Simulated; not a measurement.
# Forms of Ca2Ge3N: one energy to predict

These are results of DFT PBE, scalar-relativistic, plane waves, PAW, not measurements. All cells share a 420 eV cutoff and Γ-centred k meshes spaced at most about 0.3 Å⁻¹ (about 0.25 or finer for metals, 2π included). No spin polarisation.

These are static total energies at zero pressure. Rows are sorted by volume; energies count from the lowest form computed. Coordination counts Ge or N atoms around Ca (for each partner element, those within 1.25 times its shortest distance or 1.15 times the sum of covalent radii, where it is the nearest in units of that sum or under 1.3; a plus sign parts groups by distance over the sum of covalent radii). The table shows 5 of 7 forms computed.

```tsv
row	form	source	atoms	coordination	V (Å³/atom)	gap on mesh (eV)	ΔE (meV/atom)
1	R-3m	invented	6	Ca 9	19.1	0	462
2	P-3m1	invented	6	Ca 3+3	20.5	0	0
3	P-6m2	invented	6	Ca 12	20.5	0	292
4	P4/mmm	invented	6	Ca 4	24.8	0	?
5	P6/mmm	invented	6	Ca 3	36.0	0	876
```

The cell of row 4:

```cif
data_structure
_symmetry_space_group_name_H-M 'P4/mmm'
_symmetry_Int_Tables_number 123
_cell_length_a 4.9659
_cell_length_b 4.9659
_cell_length_c 6.0318
_cell_angle_alpha 90.000
_cell_angle_beta 90.000
_cell_angle_gamma 90.000
_cell_volume 148.74
loop_
_atom_site_label
_atom_site_type_symbol
_atom_site_symmetry_multiplicity
_atom_site_Wyckoff_symbol
_atom_site_fract_x
_atom_site_fract_y
_atom_site_fract_z
_atom_site_occupancy
Ca1 Ca 2 e 0.00000 0.50000 0.50000 1
Ge1 Ge 1 c 0.50000 0.50000 0.00000 1
Ge2 Ge 2 f 0.00000 0.50000 0.00000 1
N1 N 1 d 0.50000 0.50000 0.50000 1
```

**Question.** How far above the lowest form does the open row lie?

**Answer.** 0.60 eV/atom, which puts it above row 1 and below row 5. Counting Ge or N atoms around Ca, row 4 has Ca 4 and the lowest form (row 2) has Ca 3+3. Row 4 holds Ge–Ge nets (shortest 2.48 Å); in the lowest form (row 2) the shortest Ge–Ge distance is 2.69 Å, near bonding range too.

An observed structure of this formula, if there is one, may be missing.

A magnetic state wasn't ruled out in cells without spin, among them P-3m1, P-6m2, R-3m, P4/mmm, P6/mmm. Cells relaxed within their symmetry can be saddle points. Some candidate types were left out of the draw beforehand, so a known form may be missing.
